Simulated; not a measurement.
All numbers below come from DFT PBE, scalar-relativistic, plane waves, PAW. All cells share a 420 eV cutoff and Γ-centred k meshes spaced at most about 0.3 Å⁻¹ (about 0.25 or finer for metals, 2π included). No spin polarisation.

All energies are static (0 K, no zero-point motion).

Question: Order these relaxed structures of Ta2P3Au by energy, lowest first, with the energy over the lowest of them.
A.

```
Ta P Au
1.0
     3.50324    0.00000    0.00000
    -1.75162    3.03390    0.00000
     0.00000    0.00000   19.71420
Ta P Au
4 6 2
Direct
  0.33333 0.66667 0.42872
  0.66667 0.33333 0.92872
  0.33333 0.66667 0.07128
  0.66667 0.33333 0.57128
  0.66667 0.33333 0.34630
  0.33333 0.66667 0.84630
  0.33333 0.66667 0.65370
  0.66667 0.33333 0.15370
  0.00000 0.00000 0.50000
  0.00000 0.00000 0.00000
  0.00000 0.00000 0.75000
  0.00000 0.00000 0.25000
```

B.

```
Ta P Au
1.0
     3.53685    0.00000    0.00000
     0.00000    3.53685    0.00000
     0.00000    0.00000    7.70980
Ta P Au
2 3 1
Direct
  0.50000 0.50000 0.24086
  0.00000 0.00000 0.76169
  0.50000 0.00000 0.99881
  0.00000 0.50000 0.99881
  0.00000 0.00000 0.38923
  0.50000 0.50000 0.61059
```

C.

```
Ta P Au
1.0
     5.23587    0.00000    0.00000
    -2.61793    4.53439    0.00000
     0.00000    0.00000    4.16855
Ta P Au
2 3 1
Direct
  0.33333 0.66667 0.00000
  0.66667 0.33333 0.00000
  0.50000 0.00000 0.50000
  0.50000 0.50000 0.50000
  0.00000 0.50000 0.50000
  0.00000 0.00000 0.00000
```

Answer: B (0 meV/atom), A (103 meV/atom), C (200 meV/atom). Forms: B P4mm; A P6_3/mmc; C P6/mmm. Counting P atoms around Au and Ta (those within 1.25 times the shortest such distance or 1.15 times the sum of covalent radii, 1.27 where that leaves under three; a plus sign parts nearer from farther groups; the shortest distance is added where it exceeds 1.18 times the sum of covalent radii; a slash parts the counts of unlike sites): B has Ta 4+1/8, Au 4+4 from 3.0 Å; A has Ta 6, Au 6; C has Ta 6, Au 12 from 3.3 Å. All come from invented guesses. The lowest form computed isn't among them: it has space group P-4m2 (No. 115), 16.1 Å³/atom and lies 135 meV/atom below the best shown.

These runs have no spin–orbit coupling, which can matter for Au and Ta. Cells relaxed within their symmetry can be saddle points. Some types were kept out of the candidates beforehand, so the set may lack a known form.
